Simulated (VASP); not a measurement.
# GaN: optical spectrum of independent particles, by functional

GaN, F-43m (no. 216), 2 atoms in the cell.

| Functional | ε at zero frequency, electronic | Refractive index at 633 nm | Refractive index at 1064 nm | Direct gap on the mesh (eV) |
|---|---|---|---|---|
| PBE | 6.28 | – | 2.61 | 1.72 |
| HSE06 | 4.75 | 2.25 | 2.20 | 2.99 |
| DDH | 4.34 | 2.13 | 2.10 | 3.38 |
| HSEsol | 4.81 | 2.27 | 2.22 | 2.95 |

Limits: The 8×8×8 mesh is coarse for a spectrum: peaks stand apart that a denser mesh merges; the pull between electron and hole is left out; row 1: the onset follows the functional's gap, which semilocal functionals usually make too small.

## Input of the first row

INCAR:
```
SYSTEM = GaN
  ALGO = Normal
  CSHIFT = 0.1
  EDIFF = 1E-7
  ENCUT = 460
  GGA = PE
  ISMEAR = 0
  KPAR = 4
  LASPH = .True.
  LCHARG = .False.
  LOPTICS = .True.
  LWAVE = .True.
  NBANDS = 25
  NEDOS = 2000
  PREC = Accurate
  SIGMA = 0.02
```

KPOINTS:
```
k-points
0
Gamma
  8 8 8
```

POSCAR:
```
GaN
1.0
    0.0000000000      2.2535006075      2.2535006075
    2.2535006075      0.0000000000      2.2535006075
    2.2535006075      2.2535006075      0.0000000000
Ga N
1 1
Direct
    0.0000000000      0.0000000000      0.0000000000
    0.2500000000      0.2500000000      0.2500000000
```

Commands:
```
cat potpaw_PBE.64/Ga_d/POTCAR potpaw_PBE.64/N/POTCAR > POTCAR
mpirun -np 4 vasp_std > vasp.out
```

VASP 6.6.1 took 8.4 s on 4 cores (Intel Xeon Platinum 8259CL @ 2.50GHz (Skylake/Cascade Lake)), a shared host.
